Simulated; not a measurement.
## Equation of state of lithium, hcp

The calculation used DFT, BLYP, plane waves (420 eV) with PAW, scalar-relativistic. (PAW data from PBE, frozen cores regenerated.)

The cell is scaled uniformly from the relaxed one, with fractional coordinates and shape fixed. Energies are extrapolated to zero smearing, pressures are those at the given smearing. Magnetic state: spin not included.

```json
{"V (Å³/atom)": "17.641", "E − E₀ (meV/atom)": "14.7", "P (GPa)": "2.18"}
{"V (Å³/atom)": "18.443", "E − E₀ (meV/atom)": "6.1", "P (GPa)": "1.32"}
{"V (Å³/atom)": "19.245", "E − E₀ (meV/atom)": "1.4", "P (GPa)": "0.60"}
{"V (Å³/atom)": "20.047", "E − E₀ (meV/atom)": "0.0", "P (GPa)": "0.00"}
{"V (Å³/atom)": "20.849", "E − E₀ (meV/atom)": "1.3", "P (GPa)": "-0.50"}
{"V (Å³/atom)": "21.650", "E − E₀ (meV/atom)": "5.0", "P (GPa)": "-0.92"}
{"V (Å³/atom)": "22.452", "E − E₀ (meV/atom)": "10.6", "P (GPa)": "-1.28"}
```

(1) Fit a third-order Birch-Murnaghan equation.

Answers

(1) V₀ = 20.03 Å³/atom, B₀ = 13.7 GPa, B₀′ = 3.4.

Cost: 7 timed runs behind this (BLYP equation of state; inputs of 2 atoms) took 0.4 to 0.48 s of wall time each (median 0.42 s), on 2 threads of Intel Xeon 6975P-C (Granite Rapids). The hosts were shared, and the program was a development build.
